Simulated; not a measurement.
**Mg started on an Al site and a N vacancy, 1.90 Å apart on the ideal sites in wurtzite AlN, 95 atoms, charge −1**

All numbers come from an electronic-structure code (PAW, plane waves, no spin–orbit coupling) at the single k point (¼, ¼, ¼) without its symmetry partners. The atoms were relaxed with PBEsol in a fixed cell; other functionals are single points on those atoms unless said otherwise. The valence top and gap of the host come from its small cell on a dense mesh, with the band extrema sought between the mesh points, lined up by the mean potential, PBEsol gap 4.09 eV, HSE06 gap 5.54 eV, r²SCAN gap 4.82 eV. The charge correction uses an assumed dielectric constant of 8.5.

Cell: a = 9.341 Å, b = 10.787 Å, c = 9.967 Å, α = 90.00°, β = 90.00°, γ = 90.00°.

Nearest atoms after relaxation, from the placed atom (for vacancies from the middle of the vacant sites): N at 2.02 Å, N at 2.02 Å, N at 2.03 Å, Al at 2.95 Å, Al at 3.02 Å, Al at 3.03 Å, Al at 3.10 Å, Al at 3.10 Å.

Chemical potentials μ are those of reference phases of the elements at zero temperature by the same functional (the usual solids, diamond for C, grey Sn, and the molecules H2, N2, O2, F2, Cl2, Br2 and S8).

```
functional  E(defect) − E(host) − Σ nμ + q·E_VBM (eV)  monopole (eV)  alignment (eV)  formation energy at E_F = VBM (eV)  moment (μB)              wall time, shared host
    PBEsol                                       8.89           0.24            0.05                                9.18          1.0  6.9 s on NVIDIA GB200 (relaxation)
```

(1) Estimate the formation energy and moment that HSE06 gives on these atoms.

HSE06 one-electron levels near the gap (the ten most localised at most), from the host's valence top, not corrected for the charge's images:

```
level (eV)  spin  filling  atoms sharing it  element of the atom with most weight
     -0.23  down     1.00              33.4                                spread
     -0.13    up     1.00              12.1                                     N
     -0.12  down     1.00              12.1                                     N
      0.46    up     1.00              13.6                                    Al
      0.86  down     1.00              11.0                                    Al
      3.87    up     1.00               9.2                                    Al
      5.47  down     0.00              11.6                                    Al
      5.53    up     0.00              12.8                                    Al
      5.70  down     0.00              12.8                                    Al
      5.71    up     0.00              17.8                                    Mg
```

r²SCAN one-electron levels near the gap (the ten most localised at most), from the host's valence top, not corrected for the charge's images:

```tsv
level (eV)	spin	filling	atoms sharing it	element of the atom with most weight
-0.20	down	1.00	23.6	N
-0.09	up	1.00	10.7	N
-0.08	down	1.00	10.6	N
0.38	up	1.00	14.4	Al
0.68	down	1.00	11.7	Al
3.51	up	1.00	9.3	Al
4.79	up	0.00	12.7	Al
4.85	down	0.00	12.1	Al
4.94	down	0.00	12.2	Al
5.01	up	0.00	17.1	Mg
```

All elements are taken at their own reference at once; growth conditions shift these energies, within the limits that competing phases set.

One k point and a cell of this size can leave errors of several tenths of an eV in such numbers.

Answers

(1) 10.33 eV at E_F = VBM (10.04 eV before the monopole term 0.24 eV and the alignment 0.05 eV), moment 1.0 μB. r²SCAN gives 9.97 eV.

The unpaired electron belongs to the nitrogen vacancy rather than to a hole on Mg. In HSE06 the occupied spin-up level at 3.87 eV lies high in the gap and has its largest weight on Al, as expected for Al dangling-bond states around a missing N. The filled pair at 0.46 and 0.86 eV is probably the lower vacancy state, split by exchange with the odd electron. Electron counting agrees: Mg on an Al site takes up one of the vacancy's three electrons, and the negative charge restores it.

The formation energy rises from PBEsol through r²SCAN to HSE06, in the same order as the host gap, probably in part because a deeper valence top makes the added electron costlier at this Fermi level. That cost falls as the Fermi level rises, so the large values do not rule out this charge state in n-type material. Whether Mg and the vacancy bind each other remains open without the energies of the separate defects.
